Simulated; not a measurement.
Level of theory: DFT PBE, scalar-relativistic, plane waves, PAW. Settings: cutoff 420 eV, Γ-centred meshes spaced at most about 0.3 Å⁻¹ (2π included), Gaussian smearing. No spin polarisation.

These are static total energies at zero pressure.

Compare these two cells of Al2B3N5, each relaxed at this level.

1.

```yaml
crystal:
  lattice:
    - [6.67348, -2.28183, 0.00000]
    - [6.67348, 2.28183, 0.00000]
    - [-0.79568, 0.00000, 3.18790]
  atoms:
    - { symbol: Al, position: [0.20350, 0.35096, 0.77668] }
    - { symbol: Al, position: [0.64904, 0.79650, 0.22332] }
    - { symbol: B, position: [0.99094, 0.19751, 0.09536] }
    - { symbol: B, position: [0.40957, 0.59043, 0.00000] }
    - { symbol: B, position: [0.80249, 0.00906, 0.90464] }
    - { symbol: N, position: [0.48824, 0.32521, 0.90492] }
    - { symbol: N, position: [0.81464, 0.77812, 0.79564] }
    - { symbol: N, position: [0.22188, 0.18535, 0.20436] }
    - { symbol: N, position: [0.67479, 0.51176, 0.09508] }
    - { symbol: N, position: [0.07811, 0.92189, 0.00000] }
```

2.

```yaml
crystal:
  lattice:
    - [2.32026, -7.08546, 0.00000]
    - [2.32026, 7.08546, 0.00000]
    - [-1.96711, 0.00000, 3.28773]
  atoms:
    - { symbol: Al, position: [0.59458, 0.20370, 0.01410] }
    - { symbol: Al, position: [0.20370, 0.59458, 0.01410] }
    - { symbol: B, position: [0.80968, 0.98415, 0.99640] }
    - { symbol: B, position: [0.38939, 0.38939, 0.00043] }
    - { symbol: B, position: [0.98415, 0.80968, 0.99640] }
    - { symbol: N, position: [0.12889, 0.29785, 0.00097] }
    - { symbol: N, position: [0.71747, 0.71747, 0.99769] }
    - { symbol: N, position: [0.29785, 0.12889, 0.00097] }
    - { symbol: N, position: [0.95136, 0.58511, 0.98271] }
    - { symbol: N, position: [0.58511, 0.95136, 0.98271] }
```

Task: Which is lower in energy, and by how much?

Result: Cell 1 is lower, by 186 meV/atom. Cell 1 has space group C2 (No. 5), 9.7 Å³/atom and a gap of 2.56 eV on its mesh; cell 2 has space group Cm (No. 8), 10.8 Å³/atom and a gap of 2.65 eV. Counting N atoms around Al and B (those within 1.25 times the shortest such distance or 1.15 times the sum of covalent radii), cell 1 has Al 4, B 3 and cell 2 has Al 3, B 3. In cell 1, around Al lie 4 N at 1.82–1.95 Å; B on a site of symmetry 1 is surrounded by 3 N at 1.44–1.52 Å; N on a site of symmetry 1 has 2 B at 1.44 Å and 1 Al at 1.82 Å; 3 more sites not described. In cell 2, Al has 3 N at 1.78–1.81 Å; B on a site of symmetry 1 is surrounded by 3 N at 1.46–1.49 Å; around N on a site of symmetry 1 lie 2 B at 1.45–1.46 Å and 1 Al at 1.78 Å; 3 more sites not described. Both come from invented guesses.

No dispersion correction is applied, so the spacing and binding between layers, chains or molecules are poorly described (Cm), and this can change margins and order among such cells. Kohn–Sham gaps at this level usually fall short of measured ones. Cells relaxed within their symmetry can be saddle points.
